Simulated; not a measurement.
# AlB₂N₃: computed properties

Theory: DFT PBE, scalar-relativistic, plane waves, PAW.

Plane waves to 420 eV, a k mesh through Γ of 12×12×10 on the computed 6-atom cell and Gaussian smearing (0.10 eV); no spin polarisation.

The structure is relaxed at this level of theory with its symmetry kept, and needn't be the ground state of this composition.

```
Al B N
1.0
     3.62354    0.00000    0.00000
    -1.81177    3.13807    0.00000
     0.00000    0.00000    4.20284
Al B N
1 2 3
Cartesian
  0.0000 0.0000 0.0000
  0.0000 0.0000 2.1014
  1.8118 1.0460 2.1014
  0.0000 2.0920 0.0000
  1.8118 1.0460 0.0000
  0.0000 2.0920 2.1014
```

| Property | Result |
| --- | --- |
| Space group | P-6m2 (No. 187) |
| Volume per atom | 53.8 bohr³ |
| Formation energy from the elements' standard states (uncorrected) | +1.906 eV/atom |
| Kohn–Sham band gap | none (metal) |
| Density of states at the Fermi level | 2.7 states/eV per cell |
| Orbital (Löwdin) character within 0.5 eV of the Fermi level | N 2p 58 %, B 2p 26 % |
| Bader charge by site (e) | Al (1 in the cell) 2.36, B (1 in the cell) -0.57, B (1 in the cell) 0.67, N (1 in the cell) -0.80, N (1 in the cell) -1.09, N (1 in the cell) -0.57 |

Another cell of AlB2N3 relaxed alike, in Cmmm, lies 2.31 eV/atom lower, so this cell isn't the stable form at this level.

The cell was found from a structure generator's guess, not taken from experiment. Löwdin shares on free-atom orbitals overweight diffuse shells.

Wall-clock times with 6 atoms in the input, where recorded: PBE cell relaxation (2 runs), 18 to 82 s each; PBE single point, 80 s. They ran on one thread of Arm Neoverse V2. Launch command: `dft run input.yaml --threads 1 --pin off --max-ram 2560MiB --backend cpu --events-out ev --progress --plain --runs-dir out`. The times give a sense of scale, and aren't a controlled comparison. The hosts were shared, so the times are rough. The program was a development build.
